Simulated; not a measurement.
The system is TcS2.

```
CELL_PARAMETERS angstrom
1.83292 1.05823 5.54160
-1.83292 1.05823 5.54160
0.00000 -2.11647 5.54160
ATOMIC_POSITIONS crystal
Tc 0.00000 0.00000 0.00000
S 0.25200 0.25200 0.25200
S 0.74800 0.74800 0.74800
```

The cell was built by a generator and needn't be a form met in nature.

| Property | Result |
| --- | --- |
| Program | unnamed code |
| Task | relaxation of cell and atoms |
| Functional | PBEsol |
| Potentials or basis | built-in PAW earlier set |
| Cutoff | 500 eV (not typed: the program's choice for these potentials) |
| k mesh | 9 × 9 × 9 |
| Occupations | fermi-dirac, width 0.05 eV |
| Spin | no spin polarisation |

At the start: volume 21.50 Å³/atom.

How do energy, volume and symmetry change on relaxing?

It ends after 12 steps and the volume is 16.27 Å³/atom (-24.3 %); space group R-3m (No. 166, to 0.05 Å).

The path:
```csv
step,energy change (eV),largest force (eV/Å),volume (Å³)
1,0.0000,1.3927,64.49
2,-0.6646,0.2435,58.00
3,-0.9376,0.4895,52.94
4,-1.1117,0.3399,48.40
5,-1.1409,0.2411,46.73
6,-1.1508,0.3031,48.31
7,-1.1569,0.0241,48.54
8,-1.1569,0.0013,48.57
9,-1.1577,0.0013,48.57
10,-1.1578,0.0025,48.71
11,-1.1579,0.0002,48.80
12,-1.1579,0.0002,48.80
```

Final structure:
```cif
data_structure
_symmetry_space_group_name_H-M 'P 1'
_symmetry_Int_Tables_number 1
_cell_length_a 6.3852
_cell_length_b 6.3852
_cell_length_c 6.3852
_cell_angle_alpha 27.442
_cell_angle_beta 27.442
_cell_angle_gamma 27.442
_cell_volume 48.80
loop_
_atom_site_label
_atom_site_type_symbol
_atom_site_fract_x
_atom_site_fract_y
_atom_site_fract_z
_atom_site_occupancy
Tc1 Tc 0.00000 0.00000 0.00000 1
S1 S 0.24481 0.24481 0.24481 1
S2 S 0.75519 0.75519 0.75519 1
```

Caveat: the volume moved by over 15 %; the plane-wave basis is chosen anew once the cell has moved, so the energies of steps on either side of that aren't comparable; the PAW data sets come from PBE, with cores solved anew for the run's functional, which leaves a small shift of forces and pressure.

The PBEsol cell relaxation behind this (3 atoms in its input) needed 42 s (wall time) on 2 threads of Arm Neoverse V1, with a peak memory of 0.42 GiB. Command: `dft run input.yaml --threads 2 --pin off --max-ram 5632MiB --backend cpu --events-out ev --progress --plain --runs-dir out`. The host was shared, and the program was a development build.
